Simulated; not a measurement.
# Sr2HN: the cost of one run

Method: DFT LDA, scalar-relativistic, plane waves, PAW.

16 further runs of the same task are left out: 16 set aside as unsound or not needed.

## 1. Starting point

Symmetry: R-3m, No. 166, trigonal system. Conventional cell: a = 3.721 Å, b = 3.721 Å, c = 18.468 Å, α = 90.00°, β = 90.00°, γ = 120.00°. Sr (site symmetry 3m) has 3 N at 2.54 Å and 3 H at 2.76 Å as nearest neighbours. Around H (site symmetry -3m) lie 6 Sr at 2.76 Å. N (site symmetry -3m) is surrounded by 6 Sr at 2.54 Å.

As a file:

```cif
data_structure
_symmetry_space_group_name_H-M 'R-3m:H'
_symmetry_Int_Tables_number 166
_cell_length_a 3.7214
_cell_length_b 3.7214
_cell_length_c 18.4679
_cell_angle_alpha 90.000
_cell_angle_beta 90.000
_cell_angle_gamma 120.000
_cell_volume 221.50
loop_
_atom_site_label
_atom_site_type_symbol
_atom_site_symmetry_multiplicity
_atom_site_Wyckoff_symbol
_atom_site_fract_x
_atom_site_fract_y
_atom_site_fract_z
_atom_site_occupancy
Sr1 Sr 6 c 0.00000 0.00000 0.76042 1
H1 H 3 a 0.00000 0.00000 0.00000 1
N1 N 3 b 0.66667 0.33333 0.83333 1
```

It goes back to an entry of the Materials Project, which need not be the stable form.

This cell was relaxed beforehand with the same method: volume 18.46 Å³/atom, gap on the mesh 1.82 eV.

## 2. What is varied

Atoms count from 1 in the order of the input.

The energy is mapped over a free internal coordinate and the cell.

- shift of Sr1 along [0 0 1], its symmetry partners moved as symmetry demands (measured in the relaxed cell): 7 values from −0.400 to 0.400 Å
- c/a of the conventional cell at fixed volume: 7 values from 4.317 to 5.608

Nothing else is relaxed (all other coordinates fixed). Energies count from the relaxed crystal. Points are written as (first, second).

## 3. The run at (−0.400 Å, 5.608)

File input.yaml:

```yaml
crystal:
  lattice:
    - [1.786432769, 1.0313974401, 6.6785193592]
    - [-1.786432769, 1.0313974401, 6.6785193592]
    - [0.0, -2.0627948801, 6.6785193592]
  atoms:
    - { symbol: Sr, position: [0.7387597346, 0.7387597346, 0.7387597346] }
    - { symbol: Sr, position: [0.2612402654, 0.2612402654, 0.2612402654] }
    - { symbol: H, position: [0.0, 0.0, 0.0] }
    - { symbol: "N", position: [0.5, 0.5, 0.5] }
basis:
  ecutwfc: 520.0
kpoints:
  mp_grid: { grid: [9, 9, 9] }
hamiltonian:
  xc: lda
scf:
  occupations: { method: gaussian, width: 0.05 }
output:
  forces: true
  stress: true
  eigenvalues: true
  write_density: true
  write_potential: true
  elf: true
  volumetric_format: npy
```

Launch:

```bash
$ dft run input.yaml --threads 1 --pin off --max-ram 2048MiB --backend cpu --events-out ev --progress --plain --runs-dir out
```

What time and memory should one allow on 1 thread of Arm Neoverse V2, shared host?

About 8.9 s, with a peak of 0.37 GiB.
